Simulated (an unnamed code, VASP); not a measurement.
**Fe in VASP and in the unnamed code**

INCAR

```
SYSTEM = Fe
PREC = Accurate ; ENCUT = 600
EDIFF = 1E-7 ; ISMEAR = -1
SIGMA = 0.1 ; LREAL = .False.
LASPH = .True. ; NELM = 60
ALGO = Normal ; ISIF = 3
LWAVE = .False. ; LCHARG = .False.
GGA = CA ; IBRION = 2
NSW = 80 ; EDIFFG = -0.01
```

KPOINTS

```
Automatic mesh
0
Gamma
  13 13 13
  0 0 0
```

Contents of POSCAR:

```
Fe
1.0
    2.3342634294      0.0000000000      0.0000000000
    0.0000000000      2.3342634294      0.0000000000
    0.0000000000      0.0000000000      2.3342634294
Fe
1
Direct
    0.0000000000      0.0000000000      0.0000000000
```

Input for the unnamed code:

```yaml
crystal:
  lattice:
    - [2.3342634294, 0.0, 0.0]
    - [0.0, 2.3342634294, 0.0]
    - [0.0, 0.0, 2.3342634294]
  atoms:
    - { symbol: Fe, position: [0.0, 0.0, 0.0] }
hamiltonian:
  xc: lda
  pseudopotentials:
    kind: paw
    paw:
      Fe: "pseudopotentials/Fe.paw"
basis:
  ecutwfc: 420
  fft_grid_basis: typed
kpoints:
  mp_grid: { grid: [13, 13, 13], shift: [0, 0, 0] }
magnetization:
  spin_polarized: false
scf:
  occupations: { method: fermi_dirac, width: 0.1 }
relax:
  max_steps: 60
  f_tol: 0.01
  cell: {}
```

The cell was built by a generator and needn't be a form met in nature.

Alike in both runs: task relaxation of cell and atoms; functional LDA; k mesh 13 × 13 × 13; occupations fermi-dirac, width 0.1 eV; no spin polarisation.

```csv
,VASP,unnamed code
version,VASP 6.6.1,unnamed code
potentials or method,"VASP PAW LDA potentials, release 64 (Fe)","plane waves (420 eV) with PAW, scalar-relativistic"
plane-wave cutoff (eV),600,420
valence electrons in the cell,8,16
```

The unnamed code gave:

- relaxed volume (Å³/atom): 10.84
- relaxed cell length with the largest relative difference (Å): 2.213
- energy change over the relaxation (meV/atom): -191

Estimate VASP's values.

relaxed volume (Å³/atom): 10.80; relaxed cell length with the largest relative difference (Å): 2.210; energy change over the relaxation (meV/atom): -198.

The two sets of potentials don't hold the same shells in valence. The unnamed code warned: «pseudo_functional_mismatch».

Caveats: the volume moved by over 15 %; the run has no spin polarisation. Spin polarisation is off, so any magnetic state and its effect on volume and gap are missing.

Time and hardware:

- unnamed code: 3.8 s of wall time on 2 threads of an Arm Neoverse V1.

Each run was timed once on a host shared with other jobs, which can slow it. The unnamed code's time covers its whole relaxation, of 7 steps. The unnamed code was a development build.
